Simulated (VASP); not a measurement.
# Find the fault: N₂, dipole of a molecule

N₂, molecule in box, 2 atoms in the cell. PBE; PAW potentials N (PBE set).

The run ends normally, but its results are wrong: forces off by up to 0.142 eV/Å.

The input:

INCAR:
```
SYSTEM = N
ALGO = Normal
DIPOL = 0.5 0.5 0.5
EDIFF = 1E-6
ENCUT = 525
GGA = PE
IDIPOL = 4
ISMEAR = 1
ISYM = 0
LASPH = .True.
LCHARG = .False.
LDIPOL = .True.
LREAL = .False.
LVHAR = .True.
LWAVE = .False.
NELM = 120
PREC = Accurate
SIGMA = 1.0
```

KPOINTS:
```
Automatic mesh
0
Gamma
  1 1 1
  0 0 0
```

POSCAR:
```
N
1.0
   10.9500000000      0.0000000000      0.0000000000
    0.0000000000     10.9500000000      0.0000000000
    0.0000000000      0.0000000000     10.9500000000
N
2
Direct
    0.5434120796      0.4859827980      0.5223644673
    0.4565879204      0.5140172020      0.4776355327
```

Commands:
```
cat potpaw_PBE.64/N/POTCAR > POTCAR
mpirun -np 4 vasp_gam > vasp.out
```

## Answer

Cause: smearing 1 eV wide.

Changes that mend it:
```
- ISMEAR = 1
- SIGMA = 1.0
+ ISMEAR = 0
+ SIGMA = 0.01
```

The working inputs serve as the yardstick here. Their own meshes and cutoffs needn't be converged.

Cost: 3 timed runs behind this (inputs of 2 atoms) took 34 s to 8.2 min of wall time each, on 4 MPI ranks of Intel Xeon Platinum 8259CL (Skylake/Cascade Lake). For example: PBE relaxation, 8.2 min. The hosts were shared with other jobs.
